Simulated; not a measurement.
An input:

```yaml
crystal:
  lattice:
    - [0.0, 2.9202056639, 2.9202056639]
    - [2.9202056639, 0.0, 2.9202056639]
    - [2.9202056639, 2.9202056639, 0.0]
  atoms:
    - { symbol: Ag, position: [0.125, 0.125, 0.125] }
    - { symbol: Ag, position: [0.875, 0.875, 0.875] }
hamiltonian:
  xc: r2scan
  pseudopotentials:
    kind: paw
    paw:
      Ag: "pseudopotentials/Ag.paw"
basis:
  ecutwfc: 500
  fft_grid_basis: typed
kpoints:
  mp_grid: { grid: [10, 10, 10], shift: [0, 0, 0] }
magnetization:
  spin_polarized: false
scf:
  occupations: { method: fermi_dirac, width: 0.1 }
  lower_state_search: "off"
output:
  stress: true
```

Terminal output

```
Engine: dft, x86_64-unknown-linux-gnu
Pseudopotentials: kind: paw
Pseudopotential: Ag, paw, valence charge 19, recommended cutoff 500 eV (meta_gga) 
Functional definition: r2SCAN
  parameter k0 = 0.174
  parameter k1 = 0.065
  parameter a1 = 4.9479
  exchange = r2scan_x(k0 = k0, k1 = k1, a1 = a1)
  correlation = r2scan_c
Crystal: 2 atoms, lattice volume = 49.805 Å³
Basis set: ecut = 500 eV, 1243 PW (Γ), exchange–correlation on 128×128×128 points (64 copies of the dense FFT grid, shifted against one another)
Bands: 23, of which v1, the nominal top of the filled ones, is band 19 counted from 1 (18 counted from 0)
Symmetry: 48 space group operations
Space group: Fd-3m (ITA 227), of the structure as read, at distance tolerance 3.7e-5 Å
k-points: 47 of 1000
Non-local potential: Ag, projectors of the file, l = 0: 3, l = 1: 2, l = 2: 2, l = 3: 1
PAW form: soft (Blöchl's): semilocal exchange-correlation on the pseudo side does not see the compensation charge
PAW frozen core: Ag, regenerated for the run's functional (the file was generated under x = pbe(κ = 0.804, μ = 0.2195149727645171), c = pbe(β = 0.06672455060314922))
PAW one-centre angular grid: Ag, 590 points (default); XC on 160 Gauss nodes
Initial density: superposition of atomic densities (neutral atoms: chi_scale 0, normalization atom), corrected by the library's trained network
Initial wavefunctions: pseudopotential atomic-orbital guess
Functional: x = r2scan, c = r2scan; τ floored in thin density (d = 2e-4 eV/Å³)
SCF iter   1: F=-15206.014396 eV  HF=-15206.038878 eV  |F-HF|=2.45e-2  |Δ(HF+E_count)|=         —  Δρ=9.26e-3  dr2=3.95e-2  dr2_τ=2.97e-3  ethr=1.77e-3  ⟨swp⟩=5.7  Hψ=4382  notcnv=0
SCF iter   2: F=-15206.030070 eV  HF=-15206.032534 eV  |F-HF|=2.46e-3  |Δ(HF+E_count)|=   6.34e-3  Δρ=4.49e-3  dr2=7.10e-3  dr2_τ=1.03e-3  ethr=1.04e-4  ⟨swp⟩=1.9  Hψ=2117  notcnv=0
SCF iter   3: F=-15206.031497 eV  HF=-15206.031945 eV  |F-HF|=4.49e-4  |Δ(HF+E_count)|=   5.89e-4  Δρ=1.48e-3  dr2=1.09e-3  dr2_τ=3.83e-5  ethr=1.87e-5  ⟨swp⟩=1.8  Hψ=1315  notcnv=0
SCF iter   4: F=-15206.031814 eV  HF=-15206.031798 eV  |F-HF|=1.59e-5  |Δ(HF+E_count)|=   1.47e-4  Δρ=3.77e-4  dr2=5.58e-5  dr2_τ=4.49e-6  ethr=2.87e-6  ⟨swp⟩=2.1  Hψ=1770  notcnv=0
SCF iter   5: F=-15206.031809 eV  HF=-15206.031810 eV  |F-HF|=2.61e-7  |Δ(HF+E_count)|=   1.18e-5  Δρ=9.79e-5  dr2=8.29e-6  dr2_τ=3.52e-7  ethr=1.47e-7  ⟨swp⟩=2.8  Hψ=1991  notcnv=0
SCF iter   6: F=-15206.031812 eV  HF=-15206.031812 eV  |F-HF|=3.32e-7  |Δ(HF+E_count)|=   1.78e-6  Δρ=2.26e-5  dr2=1.72e-7  dr2_τ=3.38e-8  ethr=2.18e-8  ⟨swp⟩=2.0  Hψ=1585  notcnv=0
SCF iter   7: F=-15206.031812 eV  HF=-15206.031812 eV  |F-HF|=1.59e-8  |Δ(HF+E_count)|=   3.54e-7  Δρ=8.83e-6  dr2=3.20e-8  dr2_τ=1.26e-9  ethr=2.63e-10  ⟨swp⟩=4.1  Hψ=3587  notcnv=0
SCF 1 converged in 7 iterations: F = -15206.031812 eV  dr2 = 3.20e-8
SCF converged after 7 iterations
Free energy (F): -15206.031812 eV
Harris-Foulkes:  -15206.031812 eV  (|F-HF|=1.59e-8)
Internal energy: -15206.016214 eV  (E = F + TS)
E sigma→0 (E₀):  -15206.024013 eV
Entropy (-TS):   -0.015598 eV (-7.799 meV/atom)
Fermi energy:    10.305682 eV
--- Per-component energies (eV) ---
  E_band       = -763.242127
  E_kinetic    = 1059.260960
  E_local      = -6220.358222  (includes V_loc(G=0)·N_el)
  E_nonlocal   = 163.714742
  E_hartree    = 2789.711365
  E_xc         = -355.864902
  E_vxc        = -524.920944  (∫ρ·V_xc dr)
  E_paw        = -7846.929234  (= ΣΔE_a)
  E_vpaw       = -858.568793  (= ΣTr[D̂ρ^β])
  E_aug_tail   = 0.000131  (compensation charges beyond the density's cutoff)
  E_vtau       = 38.194706  (kinetic-family band-sum trace: ∫τ·v_τ [+ j·A + Jᵃ·Aᵃ] dr)
  E_ewald      = -4794.532434
  E_core_change = -1.018621  (= ΣΔE_core)
  E_smearing   = -0.015598  (= −TS)
  E_closure    = 0.000000  (closes the sum)
  Σ components = -15206.031812   (vs F -15206.031812, Δ=0.00e0)
--- Stress (GPa, compression-positive) ---
        7.144143       0.000000       0.000000
       -0.000000       7.144143      -0.000000
        0.000000      -0.000000       7.144143
  P = ⅓ Tr σ = 7.1441 GPa (71.441 kbar)
```

Launched by

```sh
dft run input.yaml --threads 1 --pin off --max-ram 3584MiB --backend cpu --events-out ev --progress --plain --runs-dir out
```

On 1 thread of Intel(R) Xeon(R) Platinum 8259CL CPU @ 2.50GHz (Skylake/Cascade Lake) (shared host) this took about 11 s of wall time and 11 s of CPU time.
